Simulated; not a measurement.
A crystal relaxed with r2SCAN in a PAW code has space group I-4m2 (No. 119) and a = 4.199 Å, c = 17.824 Å.

| atom | site | x | y | z |
| --- | --- | --- | --- | --- |
| P | 2a | 0.0000 | 0.0000 | 0.0000 |
| Xx | 4f | 0.0000 | 0.5000 | 0.0712 |
| Sb | 4e | 0.5000 | 0.5000 | 0.1606 |
| Xx | 2d | 0.5000 | 0.0000 | 0.2500 |

r2SCAN gives a direct gap of 1.22 eV at Γ. HSE06 gives a direct gap of 1.48 eV at Γ. With PBE the gap is 0.88 eV and direct, at Γ. Meshes: r2SCAN 8×8×8, HSE06 6×6×6, PBE 8×8×8.

Problem. Which element is Xx?
A. B
B. Ga
C. Tl
D. Al

Solution. D. Xx is Al: Al3Sb2P as one 6-atom ordering (I-4m2) on the zincblende lattice. Around P lie 4 Al at 2.45 Å; around Al lie 2 P at 2.45 Å and 2 Sb at 2.64 Å; around Sb lie 4 Al at 2.64 Å; around Al lie 4 Sb at 2.64 Å.

No spin polarisation and no zero-point or thermal motion; the cell was built from a prototype and may be hypothetical.

No spin-orbit coupling is included; it can move band edges with weight on the heavy atoms by tenths of an eV.

Timing: 6 timed runs behind this (inputs of 6 atoms) took 10 s to 5.9 min of wall time each (median 45 s), on 4 threads of Arm Neoverse V2. The hosts were shared with other jobs. The program was a development build.
